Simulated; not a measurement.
# CaRhO3 (element-swapped structure): how the settings move a single-point run

Question: which choices in the input matter for CaRhO3 (element-swapped structure)?

Method: reference: DFT r2SCAN, plane waves, PAW, scalar-relativistic, no spin polarisation.

**1. The system as given**

It takes space group Cmcm (No. 63, orthorhombic). The conventional cell has a = 3.124 Å, b = 9.842 Å, c = 7.269 Å, α = 90.00°, β = 90.00°, γ = 90.00°. Around Ca (site symmetry m2m) lie 8 O at 2.33 to 2.50 Å. Around Rh (site symmetry 2/m) lie 6 O at 1.96 to 2.03 Å. O (site symmetry m2m) has 2 Rh at 1.96 Å and 2 Ca at 2.33 Å as nearest neighbours. O (site symmetry m) has 2 Rh at 2.03 Å and 3 Ca at 2.45 to 2.50 Å as nearest neighbours.

Coordinates:

```cif
data_structure
_symmetry_space_group_name_H-M 'Cmcm'
_symmetry_Int_Tables_number 63
_cell_length_a 3.1236
_cell_length_b 9.8416
_cell_length_c 7.2694
_cell_angle_alpha 90.000
_cell_angle_beta 90.000
_cell_angle_gamma 90.000
_cell_volume 223.47
loop_
_atom_site_label
_atom_site_type_symbol
_atom_site_symmetry_multiplicity
_atom_site_Wyckoff_symbol
_atom_site_fract_x
_atom_site_fract_y
_atom_site_fract_z
_atom_site_occupancy
Ca1 Ca 4 c 0.50000 0.75019 0.25000 1
Rh1 Rh 4 a 0.00000 0.00000 0.00000 1
O1 O 4 c 0.00000 0.92539 0.25000 1
O2 O 8 f 0.00000 0.62679 0.05046 1
```

**2. Reference**

input.yaml reads:

```yaml
crystal:
  lattice:
    - [3.123638, 0.0, 0.0]
    - [1.561819, -4.920777, 0.0]
    - [0.0, 0.0, -7.269364]
  atoms:
    - { symbol: Ca, position: [0.25019, 0.49962, 0.75] }
    - { symbol: Ca, position: [0.74981, 0.50038, 0.25] }
    - { symbol: Rh, position: [0.0, 0.0, 0.0] }
    - { symbol: Rh, position: [0.0, 0.0, 0.5] }
    - { symbol: O, position: [0.92539, 0.14922, 0.75] }
    - { symbol: O, position: [0.07461, 0.85078, 0.25] }
    - { symbol: O, position: [0.62679, 0.74642, 0.94954] }
    - { symbol: O, position: [0.37321, 0.25358, 0.44954] }
    - { symbol: O, position: [0.37321, 0.25358, 0.05046] }
    - { symbol: O, position: [0.62679, 0.74642, 0.55046] }
  symmetry: { tolerance: 0.0003 }
kpoints:
  mp_grid: { grid: [6, 6, 3], shift: [0, 0, 0] }
magnetization:
  spin_polarized: false
scf:
  occupations: { method: fermi_dirac, width: 0.1083 }
hamiltonian:
  pseudopotentials: { kind: paw }
  xc: r2scan
basis:
  ecutwfc: 500
output:
  forces: true
  stress: true
  eigenvalues: true
  write_density: true
  write_potential: true
  elf: true
  volumetric_format: npy
```

Run with:

```sh
$ dft run input.yaml --threads 1 --pin off --max-ram 2560MiB --backend cpu --events-out ev --progress --plain --runs-dir out
```

The log of the run, cut to the lines that bear on the results:

```text
Warning: RAYON_NUM_THREADS=1 ignored (pool sized by the plan → 1); use --threads N
[...]
Pseudopotentials: kind: paw
Pseudopotential: Ca, paw, valence charge 10, recommended cutoff 500 eV (meta_gga), Ca.paw
Pseudopotential: Rh, paw, valence charge 17, recommended cutoff 500 eV (meta_gga), Rh.paw
Pseudopotential: O, paw, valence charge 6, recommended cutoff 500 eV (meta_gga), O.paw
Functional definition: r2SCAN
[...]
Crystal: 10 atoms, lattice volume = 111.735 Å³
Basis set: ecut = 500 eV, 2843 PW (Γ), exchange–correlation on 96×160×216 points (64 copies of the dense FFT grid, shifted against one another)
Bands: 55, of which v1, the nominal top of the filled ones, is band 45 counted from 1 (44 counted from 0)
Symmetry: 8 space group operations
Space group: Cmcm (ITA 63), of the structure as read, at distance tolerance 1.4e-3 Å
k-points: 26 of 108
[...]
SCF iter   1: F=—  HF=-19888.692406 eV  |F-HF|=—  |Δ(HF+E_count)|=         —  Δρ=1.84e-2  dr2=3.41e-1  dr2_τ=5.60e-1  ethr=1.77e-3  ⟨swp⟩=7.7  Hψ=5982  notcnv=0  defer=26
[...]
SCF iter   9: F=-19888.902011 eV  HF=-19888.902012 eV  |F-HF|=1.87e-8  |Δ(HF+E_count)|=   5.08e-8  Δρ=5.22e-6  dr2=4.55e-8  dr2_τ=2.91e-9  ethr=1.11e-10  ⟨swp⟩=14.7  Hψ=10377  notcnv=0
[...]
SCF converged after 9 iterations
Free energy (F): -19888.902011 eV
[...]
E sigma→0 (E₀):  -19888.767365 eV
Entropy (-TS):   -0.269292 eV (-26.929 meV/atom)
Fermi energy:    11.242536 eV
[...]
--- Forces (eV/Å), atoms counted from 1 ---
  atom   1  Ca     0.00000000     0.01435849     0.00000000
  atom   2  Ca     0.00000000    -0.01435849     0.00000000
  atom   3  Rh    -0.00000000     0.00000000     0.00000000
  atom   4  Rh    -0.00000000    -0.00000000     0.00000000
  atom   5  O      0.00000000     0.04988442     0.00000000
  atom   6  O      0.00000000    -0.04988442     0.00000000
  atom   7  O      0.00000000     0.02720676     0.05346249
  atom   8  O      0.00000000    -0.02720676     0.05346249
[...]
--- Stress (GPa, compression-positive) ---
       -2.168048       0.000000       0.000000
        0.000000      -1.614264       0.000000
        0.000000       0.000000      -1.121854
  P = ⅓ Tr σ = -1.6347 GPa (-16.347 kbar)
--- Band table (eV; the first three rows and the last of 26) ---
[...]
```

It took 29 s on 1 thread of Arm Neoverse V2, shared host; peak memory 0.65 GiB.

**3. Changing settings: occupations.method cold, occupations.width 0.025, dr2_threshold 1.0e-09**

input.yaml, as its differences from that of step 2:

```diff
@@ -22,3 +22,4 @@
 scf:
-  occupations: { method: fermi_dirac, width: 0.1083 }
+  occupations: { method: cold, width: 0.025 }
+  convergence: { dr2_threshold: 1.0e-09 }
 hamiltonian:
@@ -32,5 +33 @@
   eigenvalues: true
-  write_density: true
-  write_potential: true
-  elf: true
-  volumetric_format: npy
```

Run with:

```sh
$ dft run input.yaml --threads 1 --pin off --max-ram 2560MiB --backend cpu --events-out ev --progress --plain --runs-dir out
```

The log of the run, cut to the lines that bear on the results:

```text
Warning: RAYON_NUM_THREADS=1 ignored (pool sized by the plan → 1); use --threads N
[...]
[... 5 set-up lines as earlier in the session ...]
[...]
Crystal: 10 atoms, lattice volume = 111.735 Å³
Basis set: ecut = 500 eV, 2843 PW (Γ), exchange–correlation on 96×160×216 points (64 copies of the dense FFT grid, shifted against one another)
Bands: 55, of which v1, the nominal top of the filled ones, is band 45 counted from 1 (44 counted from 0)
[... 2 set-up lines as earlier in the session ...]
k-points: 26 of 108
[...]
Free energy (F): -19888.733459 eV
[...]
E sigma→0 (E₀):  -19888.733580 eV
Entropy (-TS):   0.000361 eV (0.036 meV/atom)
Fermi energy:    11.211119 eV
[...]
--- Forces (eV/Å), atoms counted from 1 ---
  atom   1  Ca     0.00000000     0.08198501     0.00000000
  atom   2  Ca     0.00000000    -0.08198501     0.00000000
  atom   3  Rh     0.00000000     0.00000000    -0.00000000
  atom   4  Rh     0.00000000     0.00000000     0.00000000
  atom   5  O      0.00000000    -0.02918182     0.00000000
  atom   6  O      0.00000000     0.02918182     0.00000000
  atom   7  O     -0.00000000    -0.06056515     0.05221391
  atom   8  O     -0.00000000     0.06056515     0.05221391
[...]
--- Stress (GPa, compression-positive) ---
       -2.268252       0.000000       0.000000
        0.000000      -2.467558       0.000000
        0.000000       0.000000      -0.936478
  P = ⅓ Tr σ = -1.8908 GPa (-18.908 kbar)
--- Band table (eV; the first three rows and the last of 26) ---
[...]
```

Run time: 28 s. Hardware: 1 thread of Arm Neoverse V2, shared host; peak memory 0.65 GiB.

Changing the smearing and convergence setting moves the energy by +3.4 meV/atom (σ→0 values), and the largest force goes from 0.06 to 0.08 eV/Å.

**4. Changed: lower_state_search off, xc revpbe, xc_grid 2**

input.yaml, as its differences from that of step 2:

```diff
@@ -23,7 +23,9 @@
   occupations: { method: fermi_dirac, width: 0.1083 }
+  lower_state_search: "off"
 hamiltonian:
   pseudopotentials: { kind: paw }
-  xc: r2scan
+  xc: revpbe
 basis:
   ecutwfc: 500
+  xc_grid: 2
 output:
@@ -32,5 +34 @@
   eigenvalues: true
-  write_density: true
-  write_potential: true
-  elf: true
-  volumetric_format: npy
```

Run with:

```sh
$ dft run input.yaml --threads 1 --pin off --max-ram 2560MiB --backend cpu --events-out ev --progress --plain --runs-dir out
```

The log of the run, cut to the lines that bear on the results:

```text
Warning: RAYON_NUM_THREADS=1 ignored (pool sized by the plan → 1); use --threads N
[...]
[... 1 set-up line as earlier in the session ...]
Pseudopotential: Ca, paw, valence charge 10, recommended cutoff 420 eV (normal), Ca.paw
Pseudopotential: Rh, paw, valence charge 17, recommended cutoff 420 eV (normal), Rh.paw
Pseudopotential: O, paw, valence charge 6, recommended cutoff 420 eV (normal), O.paw
Functional definition: revPBE
[...]
Crystal: 10 atoms, lattice volume = 111.735 Å³
Basis set: ecut = 500 eV, 2843 PW (Γ), exchange–correlation on 48×80×108 points (8 copies of the dense FFT grid, shifted against one another)
Bands: 55, of which v1, the nominal top of the filled ones, is band 45 counted from 1 (44 counted from 0)
[... 2 set-up lines as earlier in the session ...]
k-points: 26 of 108
[...]
SCF converged after 8 iterations
Free energy (F): -19870.318376 eV
[...]
E sigma→0 (E₀):  -19870.181436 eV
Entropy (-TS):   -0.273881 eV (-27.388 meV/atom)
Fermi energy:    11.711294 eV
[...]
--- Forces (eV/Å), atoms counted from 1 ---
  atom   1  Ca     0.00000000     0.01704918     0.00000000
  atom   2  Ca     0.00000000    -0.01704918     0.00000000
  atom   3  Rh     0.00000000     0.00000000     0.00000000
  atom   4  Rh     0.00000000     0.00000000     0.00000000
  atom   5  O      0.00000000    -0.11420193     0.00000000
  atom   6  O      0.00000000     0.11420193     0.00000000
  atom   7  O     -0.00000000     0.21367456     0.09126147
  atom   8  O     -0.00000000    -0.21367456     0.09126147
[...]
--- Stress (GPa, compression-positive) ---
        7.372957       0.000000       0.000000
        0.000000       6.513302       0.000000
        0.000000       0.000000       7.748423
  P = ⅓ Tr σ = 7.2116 GPa (72.116 kbar)
--- Band table (eV; the first three rows and the last of 26) ---
[...]
```

Wall time 12 s (1 thread of Arm Neoverse V2, shared host); peak memory 0.46 GiB.

Total energies don't compare across a change of functional; the pressure goes from -1.6 to 7.2 GPa and the largest force goes from 0.06 to 0.23 eV/Å. The search for lower states and numerical grids changed too.

**5. Variant: eigensolver.kind davidson, pseudopotentials.kind nc, pseudopotentials.accuracy standard**

input.yaml, as its differences from that of step 2:

```diff
@@ -23,4 +23,5 @@
   occupations: { method: fermi_dirac, width: 0.1083 }
+  eigensolver: { kind: davidson }
 hamiltonian:
-  pseudopotentials: { kind: paw }
+  pseudopotentials: { kind: nc, accuracy: standard }
   xc: r2scan
@@ -32,5 +33 @@
   eigenvalues: true
-  write_density: true
-  write_potential: true
-  elf: true
-  volumetric_format: npy
```

Run with:

```sh
$ dft run input.yaml --threads 1 --pin off --max-ram 2560MiB --backend cpu --events-out ev --progress --plain --runs-dir out
```

The log of the run, cut to the lines that bear on the results:

```text
Warning: basis.ecutwfc = 500 eV is below the records' recommended 1197.300995 eV, and the density's cutoff is lower with it unless basis.ecutrho_ratio is high enough to keep the records' density cutoff: compare with a run at a higher cutoff
Warning: hamiltonian.xc reads the kinetic-energy density τ on the library's norm-conserving files, and those of Ca, Rh, O were made for PBE. This build holds files of Ca, Rh, O that were made for r²SCAN, which a deck under this functional can read where it names no table [...]
Warning: RAYON_NUM_THREADS=1 ignored (pool sized by the plan → 1); use --threads N
[...]
Pseudopotentials: kind: nc
Pseudopotential: Ca, nc, valence charge 10, recommended cutoff 925.187132 eV (normal), Ca.nc.paw (PseudoDojo's, or run here from an input of PseudoDojo's; its table is named by hamiltonian.pseudopotentials.accuracy)
Pseudopotential: Rh, nc, valence charge 17, recommended cutoff 1197.300995 eV (normal), Rh.nc.paw (PseudoDojo's, or run here from an input of PseudoDojo's; its table is named by hamiltonian.pseudopotentials.accuracy)
[...]
k-points: 26 of 108
[...]
SCF iter   1: F=—  HF=-11257.989825 eV  |F-HF|=—  |Δ(HF+E_count)|=         —  Δρ=1.93e-1  dr2=5.43e1  dr2_τ=5.33e1  ethr=5.99e-2  ⟨swp⟩=2.3  Hψ=7636  notcnv=0
[...]
SCF iter  12: F=-11248.729351 eV  HF=-11248.729351 eV  |F-HF|=2.72e-9  |Δ(HF+E_count)|=   3.82e-9  Δρ=4.08e-6  dr2=2.50e-8  dr2_τ=4.16e-9  ethr=1.90e-10  ⟨swp⟩=3.4  Hψ=3061  notcnv=0
[...]
SCF converged after 12 iterations
Free energy (F): -11248.729351 eV
[...]
E sigma→0 (E₀):  -11248.595377 eV
Entropy (-TS):   -0.267948 eV (-26.795 meV/atom)
Fermi energy:    11.623297 eV
[...]
--- Forces (eV/Å), atoms counted from 1 ---
  atom   1  Ca     0.00000000    -0.08519287     0.00000000
  atom   2  Ca     0.00000000     0.08519287     0.00000000
  atom   3  Rh     0.00000000     0.00000000     0.00000000
  atom   4  Rh    -0.00000000     0.00000000    -0.00000000
  atom   5  O      0.00000000     0.17432905     0.00000000
  atom   6  O      0.00000000    -0.17432905     0.00000000
  atom   7  O      0.00000000     0.02150523    -0.01426975
  atom   8  O      0.00000000    -0.02150523    -0.01426975
[...]
--- Stress (GPa, compression-positive) ---
       -1.990841       0.000000       0.000000
        0.000000      -1.820758       0.000000
        0.000000       0.000000      -2.606243
  P = ⅓ Tr σ = -2.1393 GPa (-21.393 kbar)
--- Band table (eV; the first three rows and the last of 26) ---
[...]
```

It took 41 s on 1 thread of Arm Neoverse V2, shared host; peak memory 0.53 GiB.

A change of potentials puts the total energy on another scale; the pressure goes from -1.6 to -2.1 GPa and the largest force goes from 0.06 to 0.17 eV/Å. The cutoff is far under what these potentials recommend, so these values carry a basis error that can be large.

**6. Changing settings: ecutrho_ratio 9**

input.yaml, as its differences from that of step 2:

```diff
@@ -28,2 +28,3 @@
   ecutwfc: 500
+  ecutrho_ratio: 9
 output:
@@ -32,5 +33 @@
   eigenvalues: true
-  write_density: true
-  write_potential: true
-  elf: true
-  volumetric_format: npy
```

Run with:

```sh
$ dft run input.yaml --threads 1 --pin off --max-ram 2560MiB --backend cpu --events-out ev --progress --plain --runs-dir out
```

The log of the run, cut to the lines that bear on the results:

```text
Warning: RAYON_NUM_THREADS=1 ignored (pool sized by the plan → 1); use --threads N
[...]
[... 5 set-up lines as earlier in the session ...]
[...]
Crystal: 10 atoms, lattice volume = 111.735 Å³
Basis set: ecut = 500 eV, 2843 PW (Γ), exchange–correlation on 144×240×320 points (64 copies of the dense FFT grid, shifted against one another)
Bands: 55, of which v1, the nominal top of the filled ones, is band 45 counted from 1 (44 counted from 0)
[... 2 set-up lines as earlier in the session ...]
k-points: 26 of 108
[...]
SCF converged after 9 iterations
Free energy (F): -19888.901987 eV
[...]
E sigma→0 (E₀):  -19888.767341 eV
Entropy (-TS):   -0.269292 eV (-26.929 meV/atom)
Fermi energy:    11.242534 eV
[...]
--- Forces (eV/Å), atoms counted from 1 ---
  atom   1  Ca     0.00000000     0.01436693     0.00000000
  atom   2  Ca     0.00000000    -0.01436693     0.00000000
  atom   3  Rh    -0.00000000     0.00000000     0.00000000
  atom   4  Rh    -0.00000000     0.00000000     0.00000000
  atom   5  O      0.00000000     0.04988902     0.00000000
  atom   6  O      0.00000000    -0.04988902     0.00000000
  atom   7  O     -0.00000000     0.02720712     0.05348055
  atom   8  O      0.00000000    -0.02720712     0.05348055
[...]
--- Stress (GPa, compression-positive) ---
       -2.168050       0.000000       0.000000
        0.000000      -1.614239       0.000000
        0.000000       0.000000      -1.121864
  P = ⅓ Tr σ = -1.6347 GPa (-16.347 kbar)
--- Band table (eV; the first three rows and the last of 26) ---
[...]
```

Wall time 33 s (1 thread of Arm Neoverse V2, shared host); peak memory 1.3 GiB.

Changing the numerical grids leaves the energy as it was (0.0 meV/atom).

**7. Side by side**

| run | ending | energy change | pressure (GPa) | gap (eV) | force (eV/Å) | cycles | time |
| --- | --- | --- | --- | --- | --- | --- | --- |
| reference | converged | 0 | -1.6 | 0.00 | 0.06 | 9 | 29 s |
| 1: occupations.method cold, occupations.width 0.025, dr2_threshold 1.0e-09 | converged | +3.4 meV/atom (σ→0) | -1.9 | 0.00 | 0.08 | 12 | 28 s |
| 2: lower_state_search off, xc revpbe, xc_grid 2 | converged | not comparable | 7.2 | 0.00 | 0.23 | 8 | 12 s |
| 3: eigensolver.kind davidson, pseudopotentials.kind nc, pseudopotentials.accuracy standard | converged | not comparable | -2.1 | 0.00 | 0.17 | 12 | 41 s |
| 4: ecutrho_ratio 9 | converged | 0.0 meV/atom | -1.6 | 0.00 | 0.06 | 9 | 33 s |

Times don't compare one to one where runs were asked for different outputs or read a saved state (see the inputs); cycles may leave out searches for a lower state.

Residual by cycle in the longest SCF loop of each run; runs are numbered as in the table. The quantity is the density residual dr2, in eV.

| cycle | reference | run 1 | run 2 | run 3 | run 4 |
| --- | --- | --- | --- | --- | --- |
| 1 | 0.341 | 0.362 | 0.0495 | 54.3 | 0.341 |
| 2 | 0.0349 | 0.0508 | 0.0115 | 6.99 | 0.0349 |
| 3 | 0.0138 | 0.0171 | 0.00116 | 1.93 | 0.0138 |
| 4 | 0.0083 | 0.0109 | 1.3e-4 | 0.365 | 0.0083 |
| 5 | 5.0e-4 | 6.5e-4 | 8.5e-6 | 0.0452 | 5.0e-4 |
| 6 | 8.3e-5 | 1.2e-4 | 1.2e-6 | 0.012 | 8.3e-5 |
| 7 | 6.3e-6 | 1.0e-5 | 2.4e-7 | 0.00291 | 6.3e-6 |
| 8 | 3.5e-7 | 1.1e-6 | 5.2e-8 | 3.1e-4 | 3.5e-7 |
| 9 | 4.5e-8 | 9.9e-8 | - | 3.1e-5 | 4.5e-8 |
| 10 | - | 8.8e-9 | - | 2.3e-6 | - |
| 11 | - | 1.7e-9 | - | 1.7e-7 | - |
| 12 | - | 2.6e-10 | - | 2.5e-8 | - |

Run 3 ran under the cutoff that the potentials recommend, as the log warns, so basis error is mixed into its values, and swamps them where the cutoff is far short. Of the variants the dearest is «eigensolver.kind davidson, pseudopotentials.kind nc, pseudopotentials.accuracy standard» (41 s), the cheapest «lower_state_search off, xc revpbe, xc_grid 2» (12 s), on a shared host. The reference leaves spin out although Rh can carry a moment, so its state need not be the lowest.

Caveats on the reference run: its mesh is coarse for a cell with so small a gap or none; the structure is made up and not relaxed.
